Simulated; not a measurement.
Input

```yaml
crystal:
  lattice:
    - [-2.886650948, 2.8878831769, 1.5509533965]
    - [2.8878831769, -2.886650948, 1.5509533965]
    - [2.8861477666, 2.8861477666, -1.5486946536]
  atoms:
    - { symbol: Sn, position: [1.17394e-05, 0.9999882606, 1.0] }
    - { symbol: Sn, position: [0.7499882606, 0.2500117394, 0.5] }
hamiltonian:
  xc: pbesol
  pseudopotentials:
    kind: paw
    paw:
      Sn: "pseudopotentials/Sn.paw"
basis:
  ecutwfc: 420
  fft_grid_basis: typed
kpoints:
  mp_grid: { grid: [19, 19, 13], shift: [0, 0, 0] }
magnetization:
  spin_polarized: false
scf:
  occupations: { method: fermi_dirac, width: 0.1 }
output:
  stress: true
```

Terminal output

```
Warning: the record states the generating functional pbe (its physics header spells it `PBE`), which answers neither for hamiltonian.xc's functional nor for the pbesol family's — results may be inconsistent (PPs are generated against a specific XC)
Engine: dft, aarch64-unknown-linux-gnu
Pseudopotentials: kind: paw
Pseudopotential: Sn, paw, valence charge 14, recommended cutoff 420 eV (normal) 
Functional definition: PBEsol
  exchange = pbesol_x
  correlation = pbesol_c
Crystal: 2 atoms, lattice volume = 51.708 Å³
Basis set: ecut = 420 eV, 1021 PW (Γ)
Bands: 18, of which v1, the nominal top of the filled ones, is band 14 counted from 1 (13 counted from 0)
Symmetry: 4 space group operations
Space group: C2/c (ITA 15), of the structure as read, at distance tolerance 3.7e-5 Å
k-points: 1240 of 4693
Non-local potential: Sn, projectors of the file, l = 0: 2, l = 1: 2, l = 2: 2, l = 3: 2
PAW form: soft (Blöchl's): semilocal exchange-correlation on the pseudo side does not see the compensation charge
PAW frozen core: Sn, regenerated for the run's functional, and the local potential with it (the file was generated under x = pbe(κ = 0.804, μ = 0.2195149727645171), c = pbe(β = 0.06672455060314922))
PAW one-centre angular grid: Sn, 590 points (default); XC on 64 Gauss nodes
Initial density: superposition of atomic densities (neutral atoms: chi_scale 0, normalization atom), corrected by the library's trained network
Initial wavefunctions: pseudopotential atomic-orbital guess
Functional: x = pbesol(κ = 0.804, μ = 0.12345679012345678), c = pbesol(β = 0.046)
SCF iter   1: F=—  HF=-11899.566857 eV  |F-HF|=—  |Δ(HF+E_count)|=         —  Δρ=2.68e-3  dr2=2.45e-3  ethr=1.77e-3  ⟨swp⟩=5.5  Hψ=110077  notcnv=0
SCF iter   2: F=—  HF=-11899.563932 eV  |F-HF|=—  |Δ(HF+E_count)|=   2.93e-3  Δρ=1.63e-3  dr2=9.59e-4  ethr=8.77e-6  ⟨swp⟩=1.8  Hψ=38010  notcnv=0
SCF iter   3: F=—  HF=-11899.563639 eV  |F-HF|=—  |Δ(HF+E_count)|=   2.93e-4  Δρ=5.94e-4  dr2=9.69e-5  ethr=3.42e-6  ⟨swp⟩=2.0  Hψ=39749  notcnv=0
SCF iter   4: F=—  HF=-11899.563581 eV  |F-HF|=—  |Δ(HF+E_count)|=   5.72e-5  Δρ=3.97e-4  dr2=5.91e-5  ethr=3.46e-7  ⟨swp⟩=2.0  Hψ=39773  notcnv=0
SCF iter   5: F=—  HF=-11899.563558 eV  |F-HF|=—  |Δ(HF+E_count)|=   2.31e-5  Δρ=2.26e-4  dr2=1.91e-5  ethr=2.11e-7  ⟨swp⟩=2.0  Hψ=38424  notcnv=0
SCF iter   6: F=—  HF=-11899.563549 eV  |F-HF|=—  |Δ(HF+E_count)|=   9.59e-6  Δρ=7.28e-5  dr2=1.94e-6  ethr=6.83e-8  ⟨swp⟩=2.0  Hψ=34762  notcnv=0
SCF iter   7: F=-11899.563548 eV  HF=-11899.563548 eV  |F-HF|=8.89e-8  |Δ(HF+E_count)|=   1.01e-6  Δρ=1.61e-5  dr2=7.52e-8  ethr=3.57e-10  ⟨swp⟩=3.7  Hψ=102328  notcnv=0
SCF 1 converged in 7 iterations: F = -11899.563548 eV  dr2 = 7.52e-8
SCF converged after 7 iterations
Free energy (F): -11899.563548 eV
Harris-Foulkes:  -11899.563548 eV  (|F-HF|=8.89e-8)
Internal energy: -11899.535159 eV  (E = F + TS)
E sigma→0 (E₀):  -11899.549353 eV
Entropy (-TS):   -0.028389 eV (-14.194 meV/atom)
Fermi energy:    11.319221 eV
--- Per-component energies (eV) ---
  E_band       = -147.856197
  E_kinetic    = 375.736888
  E_local      = -1636.199127  (includes V_loc(G=0)·N_el)
  E_nonlocal   = -60.979897
  E_hartree    = 1039.010152
  E_xc         = -759.518551
  E_vxc        = -195.186050  (∫ρ·V_xc dr)
  E_paw        = -8130.114131  (= ΣΔE_a)
  E_vpaw       = -709.264570  (= ΣTr[D̂ρ^β])
  E_aug_tail   = -0.000001  (compensation charges beyond the density's cutoff)
  E_ewald      = -2728.040171
  E_core_change = 0.569680  (= ΣΔE_core)
  E_smearing   = -0.028389  (= −TS)
  E_closure    = -0.000000  (closes the sum)
  Σ components = -11899.563548   (vs F -11899.563548, Δ=0.00e0)
--- Stress (GPa, compression-positive) ---
        2.287628       0.034004      -0.017435
        0.034004       2.287628      -0.017435
       -0.017435      -0.017435       2.706162
  P = ⅓ Tr σ = 2.4271 GPa (24.271 kbar)
```

The PBEsol equation of state behind this (2 atoms in its input) took 28 s (wall time) on 4 threads (processor not recorded). The program was a development build.
